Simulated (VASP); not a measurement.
Set up this calculation in VASP 6.6.1, as the native input.

```yaml
Task: single point
Functional: PBE
Dispersion: D3(BJ)
Potentials_or_basis: VASP PAW PBE potentials, release 64 (Ga_d, As, Cl)
Cutoff: 520 eV
k_mesh: 9 × 9 × 1
Occupations: gaussian, width 0.02 eV
Spin: no spin polarisation
Dipole_correction: yes
Further_INCAR_settings: ALGO = Fast; EDIFF = 1e-06; NBANDS = 24
```

The structure of GaAsCl2 lies in POSCAR:

```
GaAsCl2
1.0
    4.3221161122      0.0000000000      0.0000000000
   -2.1610580561      3.5648212869      0.0000000000
    0.0000000000      0.0000000000     34.3066666624
Ga As Cl
1 1 2
Direct
    0.3421055191      0.6842110382      0.4771006198
    0.6803570870      0.3607141740      0.4566711472
    0.3117675195      0.6235350390      0.5397907547
    0.6657698744      0.3315397488      0.3928385667
```

The cell was built by a generator and needn't be a form met in nature.

The cell isn't the ideal one: strain along x +0.050, atoms relaxed.

One way to write it, as run:

INCAR

```
SYSTEM = GaAsCl2
PREC = Accurate ; ENCUT = 520
EDIFF = 1E-6 ; ISMEAR = 0
SIGMA = 0.02 ; LREAL = .FALSE.
LASPH = .TRUE. ; NELM = 100
ALGO = Fast ; ISIF = 2
LWAVE = .FALSE. ; LCHARG = .TRUE.
LDIPOL = .TRUE. ; IDIPOL = 3
DIPOL = 0.5 0.5 0.467 ; GGA = PE
IVDW = 12 ; LELF = .TRUE.
LVHAR = .TRUE. ; LVACPOTAV = .TRUE.
NBANDS = 24
```

KPOINTS

```
Automatic mesh
0
G
  9 9 1
  0 0 0
```

Potentials or basis: VASP PAW PBE potentials, release 64 (Ga_d, As, Cl).

Command:

```sh
$ cat potpaw_PBE.64/Ga_d/POTCAR potpaw_PBE.64/As/POTCAR potpaw_PBE.64/Cl/POTCAR > POTCAR
$ mpirun -np 1 vasp_std > vasp.out
```

It gave:

```
Largest force                          : 0.028 eV/Å
Band gap on the k mesh                 : 0.57 eV, direct
Dispersion energy per atom             : -0.153 eV
Ionisation potential of the upper face : 6.98 eV
```

It took 10 min on 1 thread of Intel(R) Xeon(R) Platinum 8488C (Sapphire Rapids), on a shared host, peak memory 0.78 GiB.
